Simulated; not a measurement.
Free-standing sheet of LaTeBr, relaxed with PBE+D3(BJ):

```xyz
3
Lattice="4.3268 0.0000 0.0000 -2.1634 3.7471 0.0000 0.0000 0.0000 32.0000" Properties=species:S:1:pos:R:3 pbc="T T F"
La    0.0000    0.0000   16.0369
Te    0.0000    2.4981   17.8818
Br    0.0000    2.4981   14.0813
```

All runs: unnamed code, plane waves and PAW. First level: PBE+D3(BJ), scalar-relativistic. Settings: cutoff 420 eV, Γ-centred mesh 9×9×1 on the computed 3-atom cell, Gaussian smearing of 0.02 eV; no spin polarisation. No periodic images along c.

```json
{
 "Band gap on the sampled k points": "1.84 eV",
 "Least direct gap": "1.88 eV",
 "Ionisation potential from the Kohn-Sham band edge": "6.46 eV (top face), 5.77 eV (bottom face)",
 "Electron affinity from the Kohn-Sham band edge": "4.62 eV (top face), 3.93 eV (bottom face)"
}
```

Task: What does PBE+D3(BJ) with spin-orbit coupling give at the same atoms (9×9×1 mesh, 420 eV)?

Result: Band gap on the sampled k points 1.65 eV; least direct gap 1.72 eV; ionisation potential from the Kohn-Sham band edge 6.27 eV (top face), 5.59 eV (bottom face); electron affinity from the Kohn-Sham band edge 4.62 eV (top face), 3.94 eV (bottom face).

Empty f levels come out too low without a Hubbard U and can form the conduction band's edge or flat bands above it. The sheet is a generated trial structure of the 1H type, which may not exist.

Spin-orbit coupling narrows the gap by 0.18 eV: against the vacuum the valence top moves by +0.19 eV and the conduction bottom by +0.01 eV.

Wall times with 3 atoms in the input: PBE+D3(BJ) single point, 43 s; PBE+D3(BJ) single point with spin-orbit coupling, 2.1 min. They ran on 2 threads of Arm Neoverse V2. Launch command: `dft run input.yaml --threads 2 --pin off --max-ram 5632MiB --backend cpu --events-out ev --progress --plain --runs-dir out`. This isn't a like-for-like benchmark. The hosts were shared with other jobs. The program was a development build.
